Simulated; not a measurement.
# Two states of LiMnO₂

```
CELL_PARAMETERS angstrom
2.59028 0.00000 0.00000
1.29480 4.94502 0.00000
2.58749 -0.06329 5.98903
ATOMIC_POSITIONS crystal
O 0.42500 0.23000 0.46000
O 0.42500 0.23000 0.96000
O 0.57500 0.77000 0.04000
O 0.57500 0.77000 0.54000
Li 0.00000 0.50000 0.25000
Li 0.00000 0.50000 0.75000
Mn 0.00000 0.00000 0.00000
Mn 0.00000 0.00000 0.50000
```

Level: r2SCAN; 500 eV; 8×4×3 (shifted by 0, 0.5, 0 steps) mesh; fermi-dirac occupations (width 0.1 eV); the program, fixed geometry.

State A: Mn7 up, Mn8 up (collinear spin). State B: Mn7 up, Mn8 down (collinear spin).

**Question.** Compare the two self-consistent states.

**Answer.** State B is lower by 27.7 meV an atom at zero smearing; in free energy at this smearing B lies -26.0 meV an atom from A.

| state | free energy (meV/atom) | largest moment in a small sphere (μB) | net moment (μB/cell) | gap on mesh (eV) | pressure (GPa) | largest force (eV/Å) |
| --- | --- | --- | --- | --- | --- | --- |
| A | 26.0 | 2.85 | 7.88 | metal | 35.5 | 5.41 |
| B | 0.0 | 2.83 | 0.00 | 1.69 | 34.1 | 5.30 |

Origin: a known structure type with other elements, at an estimated volume, so it need not be a known compound. Caveats: an odd or shifted mesh can miss the band edges, so this level's true gap may be smaller; atoms or cell far from equilibrium; semilocal functionals often miss the gap of such magnets; the k mesh is coarse if the cell is a metal.

Two timed runs behind this (inputs of 8 atoms) took 1.9 min of wall time each, on one thread (processor not recorded). The program was a development build.
